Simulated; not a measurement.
All numbers below come from DFT PBE, scalar-relativistic, plane waves, PAW. Settings: cutoff 420 eV, Γ-centred meshes spaced at most about 0.3 Å⁻¹ (2π included), Gaussian smearing. No spin polarisation.

All energies are static (0 K, no zero-point motion).

Question: Order these relaxed structures of MgCd₂O₃ by energy, lowest first, with the energy over the lowest of them.
A.

Space group Cmc2_1 (No. 36). a = 10.638 Å, b = 6.132 Å, c = 5.561 Å, α = 90.00°, β = 90.00°, γ = 90.00°
```csv
atom,site,symmetry,x,y,z
Mg,4a,m..,0.0000,0.1609,0.0042
Cd,8b,1,0.8373,0.3276,0.4962
O,8b,1,0.8465,0.3210,0.9010
O,4a,m..,0.0000,0.1365,0.3614
```

B.

Space group Immm (No. 71). a = 3.229 Å, b = 4.648 Å, c = 9.866 Å, α = 90.00°, β = 90.00°, γ = 90.00°
```json
{"atom": "Mg", "site": "2a", "symmetry": "mmm", "x": "0.0000", "y": "0.0000", "z": "0.0000"}
{"atom": "Cd", "site": "4i", "symmetry": "mm2", "x": "0.0000", "y": "0.0000", "z": "0.6685"}
{"atom": "O", "site": "4j", "symmetry": "mm2", "x": "0.5000", "y": "0.0000", "z": "0.8523"}
{"atom": "O", "site": "2d", "symmetry": "mmm", "x": "0.0000", "y": "0.5000", "z": "0.0000"}
```

Answer: A (0 meV/atom), B (40 meV/atom). Counting O atoms around Cd and Mg (those within 1.25 times the shortest such distance or 1.15 times the sum of covalent radii, 1.27 where that leaves under three): A has Mg 4, Cd 4; B has Mg 6, Cd 6. Both come from invented guesses.

Cells relaxed within their symmetry can be saddle points. Some structure types and database cells were kept out of the candidates from the start, so a known form may be missing.
